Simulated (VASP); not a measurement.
A run of VASP 6.6.1 is set up as follows.

POSCAR

```
TlI
1.0
    4.2441406417      0.0000000000      0.0000000000
    0.0000000000      4.2441406417      0.0000000000
    0.0000000000      0.0000000000      4.2441406417
Tl I
1 1
Direct
    0.0000000000      0.0000000000      0.0000000000
    0.5000000000      0.5000000000      0.5000000000
```

File INCAR.step1:

```
SYSTEM = TlI
PREC = Accurate ; ENCUT = 520
EDIFF = 1E-5 ; ISMEAR = 0
SIGMA = 0.01 ; LREAL = .False.
LASPH = .True. ; NELM = 100
ALGO = Normal ; ISIF = 2
LWAVE = .True. ; LCHARG = .False.
GGA = PE ; NBANDS = 17
```

INCAR.step2

```
SYSTEM = TlI
PREC = Accurate ; ENCUT = 520
EDIFF = 1E-6 ; ISMEAR = 0
SIGMA = 0.01 ; LREAL = .False.
LASPH = .True. ; NELM = 100
ALGO = Normal ; ISIF = 2
LWAVE = .False. ; LCHARG = .False.
GGA = PE ; LHFCALC = .True.
HFSCREEN = 0.2079 ; PRECFOCK = Normal
ISTART = 1 ; NBANDS = 17
```

KPOINTS

```
Automatic mesh
0
Gamma
  4 4 4
  0 0 0
```

Potentials or basis: VASP PAW PBE potentials, release 64 (Tl_d, I).

Launch:

```console
$ cat potpaw_PBE.64/Tl_d/POTCAR potpaw_PBE.64/I/POTCAR > POTCAR
$ cp INCAR.step1 INCAR
$ mpirun -np 1 vasp_std > vasp.out
$ cp INCAR.step2 INCAR
$ mpirun -np 1 vasp_std > vasp.out
```

Problem. Estimate the pressure.

Solution. 0.4 GPa.

Problem. Estimate the band gap on the k mesh.

Solution. 2.43 eV, indirect (least direct gap 2.68 eV).

Caveat: the PAW data sets were made with another functional, which shifts forces and pressure a little; spin-orbit coupling is left out, which as a rule narrows the gap of such compounds by several tenths of an eV. A k mesh can miss the band edges.

The HSE06 single point behind this (2 atoms in its input) took 20 min on one MPI rank of AMD EPYC 7R43 (Zen 3). The host was shared with other jobs, which can slow a run.
